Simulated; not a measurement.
## Relaxing Cs₃Ba

The calculation used DFT PBE, scalar-relativistic, plane waves, PAW. Cutoff 420 eV, Γ-centred k mesh, Gaussian smearing, no spin polarisation in the final step.

A relaxed cell is given with its space group left out.

```
Cs Ba
1.0
     9.27706    0.00000    0.00000
     0.00000    9.27706    0.00000
     0.00000    0.00000    9.27706
Cs Ba
6 2
Direct
  0.50000 0.25000 0.00000
  0.00000 0.50000 0.75000
  0.25000 0.00000 0.50000
  0.50000 0.75000 0.00000
  0.00000 0.50000 0.25000
  0.75000 0.00000 0.50000
  0.50000 0.50000 0.50000
  0.00000 0.00000 0.00000
```

Energies over the elements count from the elements' standard structures at the same level, with no empirical corrections.

(1) What space group does it have?

(2) How far does it lie from the elements in energy?

(3) Is it a metal?

## Answers

(1) Pm-3n (No. 223). Conventional cell: a = 9.277 Å. Cs has 2 Cs at 4.64 Å, 4 Ba at 5.19 Å and 8 Cs at 5.68 Å; around Ba lie 12 Cs at 5.19 Å.

(2) 0.17 eV/atom.

(3) Yes, bands cross the Fermi level on the 6×6×6 mesh.

The final run used a 6×6×6 mesh on its 8-atom cell and 0.10 eV smearing. For metals, differences of a few meV/atom aren't resolved. The cell came from a trial start, so Cs₃Ba may not exist in this structure.

Cost: 3 runs of about 13 core-minutes in all, on Intel Xeon Platinum 8375C (Ice Lake) (shared hosts).